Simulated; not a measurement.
**O-17 NMR of the central transition in BeH2O2**

Cell: a COD entry whose atoms were relaxed with PBE, the cell held.

Space group P2_12_12_1 (No. 19); a = 4.5356, b = 4.6317, c = 7.0379 Å.

| site | Wyckoff | site symmetry | x | y | z |
| --- | --- | --- | --- | --- | --- |
| Be | 4a | 1 | 0.0427 | 0.6923 | 0.6260 |
| H5 | 4a | 1 | 0.2762 | 0.0894 | 0.5787 |
| H9 | 4a | 1 | 0.3526 | 0.4108 | 0.7848 |
| O13 | 4a | 1 | 0.1713 | 0.1146 | 0.0566 |
| O17 | 4a | 1 | 0.1557 | 0.3938 | 0.7257 |

One atom of each set is listed.

Method: Kohn–Sham DFT, r2SCAN, plane waves and PAW, scalar-relativistic, 500 eV cutoff, Γ-centred 5×5×3 k-points, Fermi–Dirac smearing 0.02 eV.

O-17 has I = 5/2 and Q = -25.58 mb (Pyykkö 2018); at 11.7 T its Larmor frequency is ν₀ = 67.6 MHz. Only the quadrupole interaction is simulated: positions count from each site's isotropic chemical shift, and shift anisotropy, dipolar and J coupling are left out.

Problem. Simulate the second-order pattern (static powder, Gaussian broadening 2 kHz) of site O13 (1 H at 0.99 Å, 2 Be at 1.65 Å; also 1 H at 1.83 Å).

Solution. The calculation gives C_Q = -6.44 MHz and η = 0.49, so ν_Q = 0.967 MHz and the centre of gravity lies at -58.9 ppm (-3.98 kHz).

(offset (kHz), height): (-20.00, 1), (-19.00, 9), (-18.00, 28), (-17.00, 41), (-15.99, 46), (-14.99, 48), (-13.99, 51), (-12.99, 53), (-11.99, 56), (-10.98, 60), (-9.98, 65), (-8.98, 71), (-7.98, 81), (-6.98, 95), (-5.97, 100), (-4.97, 90), (-3.97, 80), (-2.97, 76), (-1.97, 73), (-0.97, 72), (0.04, 70), (1.04, 66), (2.04, 67), (3.04, 79), (4.04, 95), (5.05, 87), (6.05, 62), (7.05, 48), (8.05, 40), (9.05, 26), (10.05, 9), (11.06, 1)

At O13 V_zz points along its shortest bond, to H (within 2°).

The largest force is 0.4 eV/Å, so the atoms aren't at the calculated equilibrium and relaxing them would move these values.

Cost: the run behind this (20 atoms in its input) took 16 s on one thread of Intel Xeon 6975P-C (Granite Rapids). Command: `dft run input.yaml --threads 1 --pin off --max-ram 2560MiB --backend cpu --events-out ev --progress --plain --runs-dir out`. The host was shared, and the program was a development build.
